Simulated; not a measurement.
Settings compared: Cu3Pt

input.yaml:

```yaml
crystal:
  lattice:
    - [5.09839763, 0.0, 0.0]
    - [0.0, 4.12808519, 0.0]
    - [0.0, 0.0, 4.46003397]
  atoms:
    - { symbol: Cu, position: [0.25, 0.0, 0.833] }
    - { symbol: Cu, position: [0.75, 0.0, 0.833] }
    - { symbol: Cu, position: [0.75, 0.5, 0.167] }
    - { symbol: Cu, position: [0.25, 0.5, 0.167] }
    - { symbol: Pt, position: [0.0, 0.0, 0.333] }
    - { symbol: Pt, position: [0.5, 0.5, 0.667] }
    - { symbol: Cu, position: [0.0, 0.5, 0.667] }
    - { symbol: Cu, position: [0.5, 0.0, 0.333] }
  symmetry: { tolerance: 0.0003 }
kpoints:
  mp_grid: { grid: [4, 4, 4], shift: [0, 0, 0] }
magnetization:
  spin_polarized: false
scf:
  occupations: { method: gaussian, width: 0.0976 }
hamiltonian:
  pseudopotentials: { kind: paw }
  xc: r2scan
basis:
  ecutwfc: 500
output:
  forces: true
  stress: true
  eigenvalues: true
  write_density: true
  write_potential: true
  elf: true
  volumetric_format: npy
relax:
  max_steps: 40
  cell: {}
```

Run with:

```bash
dft run input.yaml --threads 1 --pin off --max-ram 2560MiB --backend cpu --events-out ev --progress --plain --runs-dir out
```

Origin of the cell: a known structure type with other elements, at an estimated volume, so it need not be a known compound.

Output of this run (shortened):

```
SCF iter   1: F=—  HF=-64861.906442 eV  Δρ=3.74e-2  dr2=7.25e-1  dr2_τ=2.73e-2  defer=106
SCF iter   2: F=—  HF=-64861.850230 eV  Δρ=1.35e-2  dr2=1.28e-1  dr2_τ=1.02e-2  defer=253
SCF iter   3: F=—  HF=-64861.804003 eV  Δρ=1.09e-2  dr2=7.08e-2  dr2_τ=2.42e-3  defer=253
SCF iter   4: F=—  HF=-64861.792434 eV  Δρ=3.47e-3  dr2=8.18e-3  dr2_τ=2.29e-4  defer=253
SCF iter   5: F=—  HF=-64861.791860 eV  Δρ=1.48e-3  dr2=1.47e-3  dr2_τ=2.53e-5  defer=253
SCF iter   6: F=—  HF=-64861.792227 eV  Δρ=1.38e-3  dr2=1.10e-3  dr2_τ=1.27e-5  defer=253
SCF iter   7: F=—  HF=-64861.792289 eV  Δρ=4.29e-4  dr2=1.12e-4  dr2_τ=4.82e-6  defer=253
SCF iter   8: F=—  HF=-64861.792298 eV  Δρ=1.23e-4  dr2=1.22e-5  dr2_τ=3.21e-7  defer=253
SCF iter   9: F=—  HF=-64861.792303 eV  Δρ=1.79e-5  dr2=2.64e-7  dr2_τ=7.45e-9  defer=253
SCF iter  10: F=-64861.792303 eV  HF=-64861.792303 eV  Δρ=4.77e-6  dr2=2.75e-8  dr2_τ=9.28e-10
relax step   1: F+E_penalty+E_count = -64861.792303 eV  Δ(F+E_penalty+E_count) = +0.000e0 eV  max|allowed force component| = 4.245e-1 eV/Å  Δτ_max = 0.0000 Å  P = +15.015 GPa  Ω = 93.869 Å³ […]
relax step   2: F+E_penalty+E_count = -64862.084411 eV  Δ(F+E_penalty+E_count) = -2.921e-1 eV  max|allowed force component| = 1.139e-1 eV/Å  Δτ_max = 0.0166 Å  P = +2.842 GPa  Ω = 98.821 Å³ […]
relax step   3: F+E_penalty+E_count = -64862.102561 eV  Δ(F+E_penalty+E_count) = -1.815e-2 eV  max|allowed force component| = 6.529e-2 eV/Å  Δτ_max = 0.0062 Å  P = +0.287 GPa  Ω = 100.079 Å³ […]
relax step   4: F+E_penalty+E_count = -64862.105360 eV  Δ(F+E_penalty+E_count) = -2.799e-3 eV  max|allowed force component| = 7.914e-3 eV/Å  Δτ_max = 0.0099 Å  P = +0.030 GPa  Ω = 100.206 Å³ […]
relax step   5: F+E_penalty+E_count = -64862.105391 eV  Δ(F+E_penalty+E_count) = -3.033e-5 eV  max|allowed force component| = 1.578e-3 eV/Å  Δτ_max = 0.0009 Å  P = -0.002 GPa  Ω = 100.221 Å³ […]
relax step   6: F+E_penalty+E_count = -64862.110019 eV  Δ(F+E_penalty+E_count) = -4.628e-3 eV  max|allowed force component| = 1.517e-3 eV/Å  Δτ_max = 0.0000 Å  P = +0.047 GPa  Ω = 100.221 Å³  stress off target by 5.74e-2 GPa […]
relax step   7: F+E_penalty+E_count = -64862.110005 eV  Δ(F+E_penalty+E_count) = +1.401e-5 eV  max|allowed force component| = 4.989e-4 eV/Å  Δτ_max = 0.0003 Å  P = -0.016 GPa  Ω = 100.254 Å³ […]
relax step   8: F+E_penalty+E_count = -64862.110028 eV  Δ(F+E_penalty+E_count) = -2.257e-5 eV  max|allowed force component| = 5.052e-4 eV/Å  Δτ_max = 0.0000 Å  P = -0.016 GPa  Ω = 100.254 Å³  stress off target by 1.90e-2 GPa […]
SCF 8 converged in 6 iterations: F = -64862.110028 eV  dr2 = 1.81e-11
basis re-selected at this cell: Δ(F+E_penalty+E_count) = -2.257e-5 eV, ΔP = +0.000 GPa vs the last step (what re-selecting the basis moved, of the pressure what is left beyond the Pulay corre […]
SCF converged after 6 iterations
Free energy (F): -64862.110028 eV
Harris-Foulkes:  -64862.110028 eV  (|F-HF|=0.00e0)
Internal energy: -64862.096979 eV  (E = F + TS)
E sigma→0 (E₀):  -64862.103504 eV
Entropy (-TS):   -0.013048 eV (-1.631 meV/atom)
Fermi energy:    18.353948 eV
--- Per-component energies (eV) ---
  E_band       = -2515.585857
  E_kinetic    = 3078.899033
  E_local      = -27516.942247  (includes V_loc(G=0)·N_el)
  E_nonlocal   = 2789.058800
  E_hartree    = 12011.222273
  E_xc         = -1003.597615
  E_vxc        = -1423.385650  (∫ρ·V_xc dr)
  E_paw        = -29039.436896  (= ΣΔE_a)
  E_vpaw       = -3562.383785  (= ΣTr[D̂ρ^β])
  E_aug_tail   = 0.001009  (compensation charges beyond the density's cutoff)
  E_vtau       = 96.722065  (kinetic-family band-sum trace: ∫τ·v_τ [+ j·A + Jᵃ·Aᵃ] dr)
  E_ewald      = -25179.031700
  E_core_change = -2.269637  (= ΣΔE_core)
  E_smearing   = -0.013048  (= −TS)
  Σ components = -64862.110028   (vs F -64862.110028, Δ=0.00e0)
--- Forces (eV/Å), atoms counted from 1 ---
  atom   1  Cu    -0.000079     0.000000    -0.000220
  atom   2  Cu     0.000079     0.000000    -0.000220
  atom   3  Cu    -0.000079    -0.000000     0.000220
  atom   4  Cu     0.000079    -0.000000     0.000220
  atom   5  Pt     0.000000    -0.000000     0.000146
  atom   6  Pt    -0.000000     0.000000    -0.000146
  atom   7  Cu     0.000000     0.000000     0.000505
  atom   8  Cu    -0.000000    -0.000000    -0.000505
  max |Σ_I F_I| component: 1.08e-18 eV/Å
--- Stress (GPa, compression-positive) ---
       -0.018979       0.000000       0.000000
        0.000000      -0.014246       0.000000
        0.000000       0.000000      -0.013715
  P = ⅓ Tr σ = -0.0156 GPa (-0.156 kbar)
--- Relaxed structure (6 steps of the walk, 6 accepted, 2 SCFs on fresh bases) ---
  F+E_penalty+E_count = -64862.110028 eV   max|allowed force component| = 5.052e-4 eV/Å   (the final SCF, on the basis selected at the relaxed cell)
  cell:  # Å, volume = 100.2539 Å³
    - [5.195123, 0.0, 0.0]
    - [0.0, 4.275982, 0.0]
    - [0.0, 0.0, 4.513043]
  atoms:
    - { symbol: Cu, position: [0.253222, 0.0, 0.836172] }
    - { symbol: Cu, position: [0.746778, 0.0, 0.836172] }
    - { symbol: Cu, position: [0.753222, 0.500000, 0.163828] }
    - { symbol: Cu, position: [0.246778, 0.500000, 0.163828] }
    - { symbol: Pt, position: [0.0, 0.0, 0.332852] }
    - { symbol: Pt, position: [0.5, 0.500000, 0.667148] }
    - { symbol: Cu, position: [0.0, 0.500000, 0.672680] }
    - { symbol: Cu, position: [0.5, 0.0, 0.327320] }
```

The same input was run again with these changes:

1. `scf.lower_state_search` default → "off"
2. `hamiltonian.hubbard` default → { sites: [{ species: Pt, l: d, u_eff: 4.0 }], double_counting: fll }; `accuracy` default → medium
3. `scf.eigensolver.kind` default → davidson; `basis.precision` default → f64; `relax.f_tol` default → 0.005; `relax.max_displacement` default → 0.3

| run | end | SCF iterations | volume (Å³/atom) | max force component (eV/Å) | gap on mesh (eV) | moment (μB) | ΔE(σ→0) (meV/atom) |
| --- | --- | --- | --- | --- | --- | --- | --- |
| base | converged | 64 | 12.53 | 0.001 | none | – | 0 |
| 1 | converged | 64 | 12.53 | 0.001 | none | – | 0.00 |
| 2 | converged | 65 | 12.53 | 0.000 | none | – | – |
| 3 | cut by time | 64 | – | – | – | – | – |

Energies are compared only where functional, datasets, charge and starting cell are the same.

Caveats of the base run: no moments, though an odd count or open d shells may carry them; no spin-orbit coupling, though heavy elements are present; the k mesh is coarse if the cell is a metal; the relaxation held the start's symmetry, so the end may be a saddle point.

The base run took 3.5 min on 1 thread of Intel(R) Xeon(R) Platinum 8488C (Sapphire Rapids), with other jobs on the host, peak memory 0.84 GiB, from the program's own first density.
